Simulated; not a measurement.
This run works on a generated trial structure, not on a known crystal.

Input and command of a plane-wave DFT calculation:

```yaml
crystal:
  lattice:
    - [4.6226382, 0.0, 0.0]
    - [0.0, 4.6226382, 0.0]
    - [0.0, 0.0, 6.23856861]
  atoms:
    - { symbol: Hf, position: [0.0, 0.0, 0.71524155] }
    - { symbol: Te, position: [0.5, 0.0, 0.85365659] }
    - { symbol: Te, position: [0.0, 0.5, 0.85365659] }
    - { symbol: Te, position: [0.0, 0.0, 0.23406434] }
basis:
  ecutwfc: 420
kpoints:
  mp_grid: { grid: [4, 4, 4] }
hamiltonian:
  xc: pbe
scf:
  occupations: { method: gaussian, width: 0.1 }
  lower_state_search: "off"
output:
  forces: true
  stress: true
  eigenvalues: true
relax:
  adjacent_minimum: "off"
  f_tol: 0.04
  max_steps: 70
  cell: { stress_tol: 0.4 }
```

```bash
dft run input.yaml --threads 1 --pin off --max-ram 2560MiB --backend cpu --events-out ev --progress --plain --runs-dir out
```

Processor: Arm Neoverse V1, 1 thread, on a host shared with other jobs.

**Question.** How long does it run, and how much memory does it take?

**Answer.** About 3.4 min, peak memory 0.45 GiB. It solves 45 bands at 18 k points (after reduction by symmetry) with about 3735 plane waves (on the last cell), in 112 SCF iterations over 16 ionic steps.
